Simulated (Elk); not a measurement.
Turning relativity up and down in Hf (bcc type)

```
Hf
1.0
    -1.78003    1.78003    1.78003
     1.78003   -1.78003    1.78003
     1.78003    1.78003   -1.78003
Hf
1
Direct
  0.00000 0.00000 0.00000
```

This is a prototype cell at a chosen volume, and whether it is the ground state is a separate question.

Computed with Elk 11.2.3 (with local patches); functional PBE, scalar-relativistic. Settings: a Γ-centred 15×15×15 k mesh, Fermi–Dirac smearing of 0.082 eV, R·Kmax = 7.5, lmax = 8, sphere radii Hf 2.60 bohr, no spin polarisation. Methods: all-electron APW+lo with Dirac cores.

Spin–orbit coupling is left out of the bands (the Dirac cores keep it), which matters for the heavy atoms. Elk's basis wasn't converged run by run.

The speed of light is multiplied by the factor in the first column at a fixed cell: 100 is the non-relativistic limit, and factors under 1 make relativity stronger than in nature. Core levels are depths below the Fermi level (valence top where gapped); d and s states are counted within 12 eV under the Fermi level.

```csv
c/c0,"N(EF), interpolated DOS (states/eV/atom)",Hf 4s (eV),Hf 4p splitting (eV),centre of filled d (eV),filled s in the sphere (e),"sphere electrons − Z, Hf"
0.75,2.15,595.2,127.67,-1.22,0.48,-2.128
0.8,2.09,567.2,105.55,-1.19,0.43,-2.122
1,1.90,506.3,58.46,-1.14,0.34,-2.093
2,1.69,444.0,12.36,-1.12,0.27,-2.039
100,1.60,426.8,0.00,-1.12,0.25,?
```

(1) Give the missing entry: row "100", column "sphere electrons − Z, Hf".

Answers

(1) -2.017.

Timing: 5 timed runs behind this needed 24 to 33 s of wall time each (median 27 s), on one thread of Arm Neoverse V1. Launch command: `OMP_NUM_THREADS=1 elk`. The hosts were shared, so the times are rough.
